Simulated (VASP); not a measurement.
SiTe2:

```
CELL_PARAMETERS angstrom
3.78286 0.00000 0.00000
-1.89143 3.27605 0.00000
0.00000 0.00000 6.75897
ATOMIC_POSITIONS crystal
Si 0.00000 0.00000 0.00000
Te 0.33333 0.66667 0.23848
Te 0.66667 0.33333 0.76152
```

The cell was built by a generator and needn't be a form met in nature.

Base run:

* Program: VASP 6.6.1
* Functional: r2SCAN
* Potentials or basis: VASP PAW PBE potentials, release 64 (Si, Te)
* Cutoff: 520 eV
* k mesh: 6 × 6 × 4
* Occupations: fermi-dirac, width 0.02 eV
* Spin: no spin polarisation

Its results: band gap on the k mesh none (metal or under the smearing width); pressure 0.8 GPa; largest force 0.051 eV/Å.

Problem. The run is repeated on the same cell with these changes: functional from r2SCAN to PBE. What comes out?

Solution. Band gap on the k mesh none (metal or under the smearing width); pressure 1.3 GPa; largest force 0.145 eV/Å.

Caveats: the PAW data sets were made with another functional, which shifts forces and pressure a little (some runs); this functional lacks dispersion, which binds the layers, so the pressure and a relaxed spacing across them are unreliable (some runs).

Wall time of the runs with 3 atoms in the input: PBE single point, 16 s; r2SCAN single point, 90 s. They ran on one MPI rank of Intel Xeon Platinum 8559C (Emerald Rapids). Launch command: `mpirun -np 1 vasp_std > vasp.out`. Each time covers all that its run computed. The hosts were shared with other jobs.
